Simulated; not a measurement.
Theory: DFT PBE, scalar-relativistic, plane waves, PAW. Several structures of MoF were relaxed, and the powder pattern of one of them was computed from 10° to 70° in 2θ (λ = 1.5406 Å; lines under 1 % are left out).

Cu Kα1 powder pattern (kinematic, no thermal factors).
2θ (°) (relative intensity): 26.26 (59), 43.56 (100), 51.58 (28), 63.29 (15), 69.75 (12)

**Question.** Which structure gives it?
1.

```
Mo F
1.0
     2.66482    0.00000    0.00000
    -1.33241    2.30780    0.00000
     0.00000    0.00000    4.03813
Mo F
1 1
Direct
  0.66667 0.33333 0.50000
  0.00000 0.00000 0.00000
```

2.

```
Mo F
1.0
     1.33685    0.77183    4.05757
    -1.33685    0.77183    4.05757
     0.00000   -1.54366    4.05757
Mo F
1 1
Cartesian
  0.0000 0.0000 0.0000
  0.0000 0.0000 6.0864
```

3.

```
Mo F
1.0
     0.00000    2.93622    2.93622
     2.93622    0.00000    2.93622
     2.93622    2.93622    0.00000
Mo F
2 2
Direct
  0.00000 0.00000 0.00000
  0.25000 0.25000 0.25000
  0.50000 0.50000 0.50000
  0.75000 0.75000 0.75000
```

**Answer.** 3. Its strongest line, at 2θ = 43.56°, has d = λ/(2 sin θ) = 2.076 Å and is the (2 2 0) reflection of the conventional Fd-3m cell with a = 5.872 Å. The others have their strongest lines at 45.2° (1); 41.7° (2).

The cells needn't be stable.
